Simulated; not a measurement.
## Structures of Hg$_{3}$W: which is lowest?

Plane-wave DFT with scalar-relativistic PAW potentials, cutoff 420 eV, Γ-centred meshes chosen by cell and gap, Gaussian smearing with energies taken to zero width. Every cell was relaxed (cell and atoms) in a run of its own, within the symmetry of its start. Functional: PBE.

Relaxed structures (starts from databases or built by putting these elements on another compound's sites):
A. Pm-3m, 4 atoms in the computed cell, a = 5.388 Å; sites (symmetry × multiplicity) Hg 4/mm.m × 3, W m-3m × 1; start: built
B. P6/mmm, 4 atoms in the computed cell, a = 4.888 Å, c = 5.419 Å; sites (symmetry × multiplicity) Hg -6m2 × 2 + 6/mmm × 1, W 6/mmm × 1; start: built

Rank them by energy. Could pressure change the order?

| structure | group | E − E(lowest) (meV/atom) | V (Å³/atom) | gap on mesh (eV) |
| --- | --- | --- | --- | --- |
| B | P6/mmm | 0.0 | 28.03 | 0.00 |
| A | Pm-3m | 258 | 39.11 | 0.00 |

B is lowest, 258 meV/atom under A. The lowest is also the densest of these, so pressure wouldn't bring one of the others in at first order. Other structures may lie lower than all of these, and vibrations aren't counted.

Spin-orbit coupling is left out, which matters for the bands of heavy elements.

Timing: of two timed runs behind this (PBE cell relaxation; inputs of 4 atoms), the shorter took 1.7 min of wall time and the longer 1.8 min, on one thread of Arm Neoverse V1 or Arm Neoverse V2. Launch command: `dft run input.yaml --threads 1 --pin off --max-ram 2560MiB --backend cpu --events-out ev --progress --plain --runs-dir out`. The hosts were shared, and the program was a development build.
